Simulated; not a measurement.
The calculation used DFT PBE, scalar-relativistic, plane waves, PAW. All cells share a 420 eV cutoff and Γ-centred k meshes spaced at most about 0.3 Å⁻¹ (about 0.25 or finer for metals, 2π included). No spin polarisation.

Temperature and zero-point effects are left out.

Question: Which of these relaxed structures of Na₂P is the lowest in energy?
A.

```
Na P
1.0
    -1.89476    1.89476    4.49286
     1.89476   -1.89476    4.49286
     1.89476    1.89476   -4.49286
Na P
2 1
Direct
  0.34469 0.34469 0.00000
  0.65531 0.65531 0.00000
  0.00000 0.00000 0.00000
```

B.

```
Na P
1.0
    -3.44796    3.44796    3.09736
     3.44796   -3.44796    3.09736
     3.44796    3.44796   -3.09736
Na P
4 2
Cartesian
  1.4160 4.8640 0.0000
  2.0319 1.4160 0.0000
  2.0319 -1.4160 3.0974
  1.4160 2.0319 3.0974
  0.0000 0.0000 1.5487
  0.0000 0.0000 4.6460
```

Answer: B. The other, A, lies 67 meV/atom higher. Forms: B I4/mcm; A I4/mmm. Counting P atoms around Na (those within 1.25 times the shortest such distance or 1.15 times the sum of covalent radii): B has Na 4; A has Na 5. Both come from invented guesses.

In I4/mmm an odd number of electrons in the primitive cell allows no gap without spin; a larger cell or a magnetic state could open one. Cells relaxed within their symmetry can be saddle points. Some structure types and database cells were kept out of the candidates from the start, so a known form may be missing.
